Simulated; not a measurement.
Sc3Ir: from a trial structure to a relaxed crystal

Method: DFT PBE, scalar-relativistic, plane waves, PAW.

Sc3Ir was placed on the BiF3 (D0_3) structure type (Fm-3m, No. 225), with Ir in place of Bi, Sc in place of F, at a guessed volume.

Input of the last, converged step (default PAW datasets):

```yaml
crystal:
  lattice:
    - [0.0, 3.380688631, 3.380688631]
    - [3.380688631, 0.0, 3.380688631]
    - [3.380688631, 3.380688631, 0.0]
  atoms:
    - { symbol: Sc, position: [0.5, 0.5, 0.5] }
    - { symbol: Sc, position: [0.25, 0.25, 0.25] }
    - { symbol: Sc, position: [0.75, 0.75, 0.75] }
    - { symbol: Ir, position: [0.0, 0.0, 0.0] }
basis:
  ecutwfc: 420
kpoints:
  mp_grid: { grid: [12, 12, 12] }
hamiltonian:
  xc: pbe
scf:
  occupations: { method: gaussian, width: 0.1 }
output:
  forces: true
  stress: true
  eigenvalues: true
relax:
  adjacent_minimum: "off"
  f_tol: 0.01
  max_steps: 80
  cell: { stress_tol: 0.05 }
```

Launched as:

```bash
dft run input.yaml --threads 1 --pin off --max-ram 2560MiB --backend cpu --events-out ev --progress --plain --runs-dir out
```

Time: 52 s on 1 thread of Intel(R) Xeon(R) Platinum 8488C (Sapphire Rapids), with other jobs on the host, peak memory 0.49 GiB.

The program printed at the end:

```
SCF converged after 7 iterations
Free energy (F): -18344.421531 eV
Harris-Foulkes:  -18344.421531 eV  (|F-HF|=3.64e-12)
Internal energy: -18344.386531 eV  (E = F + TS)
E sigma→0 (E₀):  -18344.404031 eV
Entropy (-TS):   -0.035001 eV (-8.750 meV/atom)
Fermi energy:    13.822143 eV
--- Per-component energies (eV) ---
  E_band       = -629.176233
  E_kinetic    = 1405.741890
  E_local      = -3805.911326  (includes V_loc(G=0)·N_el)
  E_nonlocal   = 321.783669
  E_hartree    = 1359.184030
  E_xc         = -582.272810
  E_vxc        = -689.277219  (∫ρ·V_xc dr)
  E_paw        = -12089.701966  (= ΣΔE_a)
  E_vpaw       = -579.881412  (= ΣTr[D̂ρ^β])
  E_aug_tail   = 0.000106  (compensation charges beyond the density's cutoff)
  E_ewald      = -4953.210123
  E_smearing   = -0.035001  (= −TS)
  E_closure    = 0.000000  (closes the sum)
  Σ components = -18344.421531   (vs F -18344.421531, Δ=0.00e0)
--- Forces (eV/Å), atoms counted from 1 ---
  atom   1  Sc     0.00000000     0.00000000     0.00000000
  atom   2  Sc     0.00000000     0.00000000     0.00000000
  atom   3  Sc     0.00000000     0.00000000     0.00000000
  atom   4  Ir     0.00000000     0.00000000     0.00000000
  max |Σ_I F_I| component: 2.78e-17 eV/Å
--- Stress (GPa, compression-positive) ---
       -0.000405       0.000000       0.000000
        0.000000      -0.000405       0.000000
        0.000000       0.000000      -0.000405
  P = ⅓ Tr σ = -0.0004 GPa (-0.004 kbar)
--- Relaxed structure (3 steps of the walk, 2 accepted, 1 SCFs on fresh bases) ---
  F+E_penalty+E_count = -18344.42153143 eV   max|allowed force component| = 3.932e-17 eV/Å   (the final SCF, on the basis selected at the relaxed cell)
  cell:  # Å, volume = 77.1275 Å³
    - [0.000000, 3.378519, 3.378519]
    - [3.378519, 0.000000, 3.378519]
    - [3.378519, 3.378519, 0.000000]
  atoms:
    - { symbol: Sc, position: [0.5, 0.5, 0.5] }
    - { symbol: Sc, position: [0.25, 0.25, 0.25] }
    - { symbol: Sc, position: [0.750000, 0.750000, 0.750000] }
    - { symbol: Ir, position: [0.000000, 0.000000, 0.000000] }
```

Absolute energies hang on the potentials; compare differences alone.

The result has space group Fm-3m (No. 225). Sc on Wyckoff site b (1 atom of the primitive cell) has 8 Sc at 2.93 Å and 6 Ir at 3.38 Å; around Sc on Wyckoff site c (2 atoms of the primitive cell) lie 4 Ir at 2.93 Å, 4 Sc at 2.93 Å and 6 Sc at 3.38 Å; Ir has 8 Sc at 2.93 Å and 6 Sc at 3.38 Å.

Against the elements it lies at -0.42 eV/atom. Formation energies are uncorrected and refer to the elements' standard structures at the same level.

For metals, differences of a few meV/atom aren't resolved. Spin–orbit coupling is left out.

Symmetry constrained the relaxation, so the result can be a saddle point.